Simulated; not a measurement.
**TiP: input and output**

input.yaml

```yaml
crystal:
  lattice:
    - [0.0, 2.72600568, 2.72600568]
    - [2.72600568, 0.0, 2.72600568]
    - [2.72600568, 2.72600568, 0.0]
  atoms:
    - { symbol: Ti, position: [0.0, 0.0, 0.0], spin: 1.0 }
    - { symbol: P, position: [0.25, 0.25, 0.25] }
  symmetry: { detect: false, time_reversal: true }
kpoints:
  mp_grid: { grid: [7, 7, 7], shift: [0, 0, 0] }
  band_path:
    path:
      - [0.0, 0.0, 0.0]
      - [-0.5, -0.5, 0.0]
      - [-0.375, -0.375, 0.25]
      - [-0.375, 0.0, 0.375]
      - [0.0, 0.0, 0.0]
      - [0.0, 0.0, 0.5]
      - [-0.5, -0.25, 0.25]
      - [-0.5, -0.5, 0.0]
    npoints: 8
magnetization:
  spin_polarized: true
scf:
  occupations: { method: fermi_dirac, width: 0.0548 }
  lower_state_search: "off"
  max_iter: 200
hamiltonian:
  pseudopotentials: { kind: paw }
  xc: pbe
  hubbard:
    projectors: all-electron-ortho-atomic
    sites: [{ species: Ti, l: d, u_eff: 4.86 }]
basis:
  ecutwfc: 420
  fft_grid_basis: typed
output:
  forces: true
  stress: true
  eigenvalues: true
  bader: true
  populations: true
  elf: true
  write_potential: true
  volumetric_format: npy
  dos:
    e_range: [-12, 8]
    de: 0.05
    projected: { site_lists: { P: [P], Ti: [Ti] } }
checkpoint:
  read: saved_state
```

The saved state is an earlier solution for the same cell, perhaps on another mesh. Magnetic state (reached from a saved solution, and it need not be the lowest): Ti1 up.

Parts of the output:

```
Ti: projections on atomic orbitals take those of the free atom [Ne] 3s2 3p6 3d2 4s2, of charge +0.00 (hamiltonian.pseudopotentials.projection_atoms); the dataset's partial waves leave at most 4.1e-7 of an orbital's norm unspanned inside its sphere
P: projections on atomic orbitals take those of the free atom [Ne] 3s2 3p3, of charge +0.00 (hamiltonian.pseudopotentials.projection_atoms); the dataset's partial waves leave at most 1.0e-7 of an orbital's norm unspanned inside its sphere
Pseudopotentials: kind: paw
Pseudopotential: Ti, paw, valence charge 12, recommended cutoff 420 eV (normal), Ti.paw
Pseudopotential: P, paw, valence charge 5, recommended cutoff 420 eV (normal), P.paw
Functional definition: PBE
  exchange = pbe_x(kappa = kappa, mu = beta*pi^2/3)
  correlation = pbe_c(beta = beta)
Crystal: 2 atoms, lattice volume = 40.514 Å³
Basis set: ecut = 420 eV, 821 PW (Γ), exchange–correlation on 54×54×54 points (8 copies of the dense FFT grid, shifted against one another)
Bands: 13, of which v1, the nominal top of the filled ones, is band 9 counted from 1 (8 counted from 0)
Symmetry: 1 space group operations
k-points: 172 of 343 (time reversal used)
Initial density: read from a saved state, or passed on in memory by an earlier SCF of this step, an earlier step, the calling program or the single point that the run made first
Starting moments: Σ|m| = 1 μB on 1 of 2 sites; this step starts from the density that it was given
Functional: x = pbe(κ = 0.804, μ = 0.2195), c = pbe(β = 0.0667)
Magnetization: 1.0000 μB (9.0000 up, 8.0000 down)
Absolute magnetization: 1.3255 μB (∫|ρ↑−ρ↓|, with the PAW one-centre terms)
Spin contamination: 0.0767 ħ² per cell (⟨S²⟩ above its minimum at these occupations)
Per-site moments (μB) at R_I (Å): [(0.9099, 0.9738), (-0.1148, 0.9738)]
Free energy (F): -3252.1558 eV
Harris-Foulkes:  -3252.1558 eV  (|F-HF|=2.02e-9)
Internal energy: -3252.1548 eV  (E = F + TS)
E sigma→0 (E₀):  -3252.1553 eV
Entropy (-TS):   -0.0011 eV (-0.529 meV/atom)
Fermi energy:    8.2734 eV
--- Per-component energies (eV) ---
  E_band       = -205.1966
  E_kinetic    = 346.6329
  E_local      = -1202.9975  (includes V_loc(G=0)·N_el)
  E_nonlocal   = 44.5154
  E_hartree    = 484.9847
  E_xc         = -160.3426
  E_vxc        = -184.3385  (∫ρ·V_xc dr)
  E_hubbard    = 3.1723  (on-site DFT+U / exact-exchange correction)
  E_vhub       = 0.1148  (the Hubbard potential's part of the band-sum identity)
  E_paw        = -1617.7963  (= ΣΔE_a)
  E_vpaw       = -179.0929  (= ΣTr[D̂ρ^β])
  E_aug_tail   = 0.0001  (compensation charges beyond the density's cutoff)
  E_ewald      = -1150.3238
  E_smearing   = -0.0011  (= −TS)
--- Stress (GPa, compression-positive) ---
       21.6443       0.0000       0.0014
        0.0000      15.2787      -0.0001
        0.0014      -0.0001      21.6443
  P = ⅓ Tr σ = 19.5224 GPa (195.224 kbar)
--- Löwdin populations: 2 sites ---
  site symbol       q [e]    m [muB]
     0     Ti     11.1222     1.2583
     1      P      5.7951    -0.2806
  spilling = 0.0049 (of n_electrons = 17.0000)
--- Bader charges: 2 sites ---
  site symbol  charge [e]  shift [e]    m [muB]
     0     Ti      1.5202     0.0010     1.0660
     1      P     -1.5202     0.0010    -0.0660
```

Origin: a known structure type with other elements, at an estimated volume, so it need not be a known compound. Caveats: atoms or cell far from equilibrium.

Cost: the run behind this (2 atoms in its input) took 85 s of wall time on one thread (processor not recorded). The program was a development build.
